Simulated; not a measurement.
An input:

```yaml
crystal:
  lattice:
    - [-1.7337388876, 1.7337388876, 1.7337388876]
    - [1.7337388876, -1.7337388876, 1.7337388876]
    - [1.7337388876, 1.7337388876, -1.7337388876]
  atoms:
    - { symbol: Mg, position: [0.0, 0.0, 0.0] }
hamiltonian:
  xc: rpbe
  pseudopotentials:
    kind: paw
    paw:
      Mg: "pseudopotentials/Mg.paw"
basis:
  ecutwfc: 420
  fft_grid_basis: typed
kpoints:
  mp_grid: { grid: [14, 14, 14], shift: [0, 0, 0] }
magnetization:
  spin_polarized: false
scf:
  occupations: { method: fermi_dirac, width: 0.1 }
  lower_state_search: "off"
output:
  stress: true
  write_density: true
  write_potential: true
  elf: true
  volumetric_format: npy
```

Terminal output

```
Engine: dft, aarch64-unknown-linux-gnu
Pseudopotentials: kind: paw
Pseudopotential: Mg, paw, valence charge 10, recommended cutoff 420 eV (normal) 
Functional definition: RPBE
  parameter kappa = 0.804
  parameter beta = 0.06672455060314922
  exchange = rpbe_x(kappa = kappa, mu = beta*pi^2/3)
  correlation = pbe_c(beta = beta)
Crystal: 1 atoms, lattice volume = 20.845 Å³
Basis set: ecut = 420 eV, 381 PW (Γ)
Bands: 9, of which v1, the nominal top of the filled ones, is band 5 counted from 1 (4 counted from 0)
Symmetry: 48 space group operations
Space group: Im-3m (ITA 229), of the structure as read, at distance tolerance 2.8e-5 Å
k-points: 104 of 2744
Non-local potential: Mg, projectors of the file, l = 0: 3, l = 1: 2, l = 2: 1
PAW form: soft (Blöchl's): semilocal exchange-correlation on the pseudo side does not see the compensation charge
PAW frozen core: Mg, regenerated for the run's functional, and the local potential with it (the file was generated under x = pbe(κ = 0.804, μ = 0.2195149727645171), c = pbe(β = 0.06672455060314922))
PAW one-centre angular grid: Mg, 110 points (default); XC on 64 Gauss nodes
Initial density: superposition of atomic densities (neutral atoms: chi_scale 0, normalization atom), corrected by the library's trained network
Initial wavefunctions: pseudopotential atomic-orbital guess
Functional: x = rpbe, c = pbe(β = 0.06672455060314922)
SCF iter   1: F=—  HF=-1926.556563 eV  |F-HF|=—  |Δ(HF+E_count)|=         —  Δρ=2.56e-3  dr2=5.03e-4  ethr=1.77e-3  ⟨swp⟩=5.3  Hψ=6512  notcnv=0
SCF iter   2: F=—  HF=-1926.556287 eV  |F-HF|=—  |Δ(HF+E_count)|=   2.75e-4  Δρ=8.41e-4  dr2=8.38e-5  ethr=5.03e-6  ⟨swp⟩=2.0  Hψ=2249  notcnv=0
SCF iter   3: F=—  HF=-1926.556302 eV  |F-HF|=—  |Δ(HF+E_count)|=   1.46e-5  Δρ=1.64e-4  dr2=4.60e-6  ethr=8.38e-7  ⟨swp⟩=2.5  Hψ=1453  notcnv=0
iter 4 did not close the SCF: its close was put off for the readings that it lacked (scf_convergence_deferred on its scf_iter line)
SCF iter   4: F=-1926.556305 eV  HF=-1926.556305 eV  |F-HF|=1.85e-9  |Δ(HF+E_count)|=   2.84e-6  Δρ=7.40e-6  dr2=2.25e-9  ethr=4.60e-8  ⟨swp⟩=2.1  Hψ=1455  notcnv=0
iter 5 did not close the SCF: its close was put off for the readings that it lacked (scf_convergence_deferred on its scf_iter line)
SCF iter   5: F=-1926.556305 eV  HF=-1926.556305 eV  |F-HF|=2.07e-11  |Δ(HF+E_count)|=   4.53e-9  Δρ=6.85e-7  dr2=3.96e-11  ethr=2.25e-11  ⟨swp⟩=2.0  Hψ=1476  notcnv=0
SCF iter   6: F=-1926.556305 eV  HF=-1926.556305 eV  |F-HF|=0.00e0  |Δ(HF+E_count)|=  4.09e-12  Δρ=2.18e-8  dr2=2.93e-14  ethr=1.00e-12  ⟨swp⟩=3.7  Hψ=3569  notcnv=0
SCF 1 converged in 6 iterations: F = -1926.556305 eV  dr2 = 2.93e-14
SCF converged after 6 iterations
Free energy (F): -1926.556305 eV
Harris-Foulkes:  -1926.556305 eV  (|F-HF|=0.00e0)
Internal energy: -1926.543590 eV  (E = F + TS)
E sigma→0 (E₀):  -1926.549947 eV
Entropy (-TS):   -0.012715 eV (-12.715 meV/atom)
Fermi energy:    6.667447 eV
--- Per-component energies (eV) ---
  E_band       = -347.701544
  E_kinetic    = 75.311864
  E_local      = -1581.610727  (includes V_loc(G=0)·N_el)
  E_nonlocal   = 95.622983
  E_hartree    = 563.421021
  E_xc         = -28.858678
  E_vxc        = -37.108617  (∫ρ·V_xc dr)
  E_paw        = -294.759123  (= ΣΔE_a)
  E_vpaw       = -26.759079  (= ΣTr[D̂ρ^β])
  E_aug_tail   = -0.000005  (compensation charges beyond the density's cutoff)
  E_ewald      = -755.645384
  E_core_change = -0.025542  (= ΣΔE_core)
  E_smearing   = -0.012715  (= −TS)
  E_closure    = 0.000000  (closes the sum)
  Σ components = -1926.556305   (vs F -1926.556305, Δ=0.00e0)
--- Stress (GPa, compression-positive) ---
        5.546386       0.000000      -0.000000
       -0.000000       5.546386      -0.000000
       -0.000000       0.000000       5.546386
  P = ⅓ Tr σ = 5.5464 GPa (55.464 kbar)
--- Band table (eV; the first three rows and the last of 104) ---
  k-point 0: bands = ["-69.4661", "-36.0088", "-36.0088", "-36.0088", "-0.7610", "20.3525", "20.3525", "20.3525", "22.4189"]
  k-point 1: bands = ["-69.4658", "-36.0111", "-36.0096", "-36.0088", "-0.6323", "18.9344", "19.6916", "19.8848", "21.3977"]
  k-point 2: bands = ["-69.4651", "-36.0177", "-36.0119", "-36.0087", "-0.2478", "16.3555", "18.5656", "19.0490", "20.2084"]
  k-point 103: bands = ["-69.4571", "-36.0439", "-36.0439", "-36.0439", "10.5943", "10.5943", "10.7881", "10.7881", "10.7881"]
```

Cost: the RPBE equation of state behind this took 1 s of wall time on 2 threads of Arm Neoverse V1. The host was shared with other jobs. The program was a development build.
